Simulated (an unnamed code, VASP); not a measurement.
# W: VASP beside the unnamed code

```
CELL_PARAMETERS angstrom
3.07823 0.00000 0.00000
-1.53911 2.66582 0.00000
0.00000 0.00000 8.46201
ATOMIC_POSITIONS crystal
W 0.00000 0.00000 0.00000
W 0.00000 0.00000 0.50000
W 0.33333 0.66667 0.00500
W 0.66667 0.33333 0.50500
```

Alike in both runs: task relaxation of cell and atoms; functional PBE; k mesh 6 × 6 × 2; occupations gaussian, width 0.1 eV; no spin polarisation.

```csv
,VASP,unnamed code
version,VASP 6.6.1,unnamed code
potentials or method,"VASP PAW PBE potentials, release 64 (W_sv)","scalar-relativistic, plane waves, PAW"
plane-wave cutoff (eV),600,420
valence electrons in the cell,56,56
```

The unnamed code gave:

| Property | Result |
| --- | --- |
| gap on the k mesh at the Fermi level, each at its own relaxed structure (eV) | none |
| relaxed volume (Å³/atom) | 20.47 |
| relaxed cell length with the largest relative difference (Å) | 5.042 |
| energy change over the relaxation (meV/atom) | -14382 |

Task: What did VASP give for the same quantities?

Result: gap on the k mesh at the Fermi level, each at its own relaxed structure (eV): none; relaxed volume (Å³/atom): 20.51; relaxed cell length with the largest relative difference (Å): 5.051; energy change over the relaxation (meV/atom): -14844.

A gap of «none» marks a metal or a gap that the smearing closes.

Caveats: the k mesh is coarse (spacing up to 0.39 Å⁻¹), so the values aren't converged; the volume moved by over 15 %. Spin-orbit coupling is left out, which matters for the levels of W.
